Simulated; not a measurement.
## Notes on RbLuS2

```
Lu S Rb
1.0
     2.12771    3.68530    0.00000
    -2.12771    3.68530    0.00000
     0.00000   -2.45686    7.19063
Lu S Rb
1 2 1
Direct
  0.00000 0.00000 0.00000
  0.25716 0.25716 0.77148
  0.74284 0.74284 0.22852
  0.50000 0.50000 0.50000
```

Method: PBE, no spin polarisation; PAW, plane waves to 420 eV, 7×7×7 Γ-centred mesh, fermi-dirac occupations (width 0.1 eV), atoms fixed.

- Charges: Bader charges in e: Rb +0.76, Lu +1.97, S -1.36. In the mean Lu gives up most and S takes most.
- Forces: The largest is on S3 (and as large on other atoms): 2.12 eV/Å, components (0.00, 0.00, -2.12). It makes 56° with the line to a nearest neighbour, Lu1 at 2.96 Å.
- Formation energy: -1.59 eV an atom against the elements' usual phases (free molecules for gases, crystals otherwise, with no correction for O₂ or N₂), so it is bound against them; other compounds may still compete. Relaxing would lower it.
- Band edges: Within 0.7 eV of the edges, the states project mainly on S p (92 %) below the gap and on Lu d (80 %) above it.
- Stress: The pressure is -4.6 GPa (compression positive), so with the atoms held at these fractions the cell would first shrink; the forces are large, so a full relaxation may end otherwise. The principal stresses -5.7, -5.7, -2.4 GPa differ, so its shape would change too.
- Contacts: Lu–S at 2.96 Å: least valence density 0.21 e/Å³ and ELF 0.24 there. S–Rb at 3.14 Å: least valence density 0.12 e/Å³ and ELF 0.09 there, a closed-shell (ionic or weak) contact. These are pseudo-fields; inside the PAW spheres they differ from the all-electron ones.
- Electronic structure: The gap is 2.25 eV, indirect (the least direct gap found is 2.78 eV).

Origin: a known structure type with other elements, at an estimated volume, so it need not be a known compound. Caveats: atoms or cell far from equilibrium.

Time and hardware: the run behind this (4 atoms in its input) needed 31 s on one thread (processor not recorded). The program was a development build.
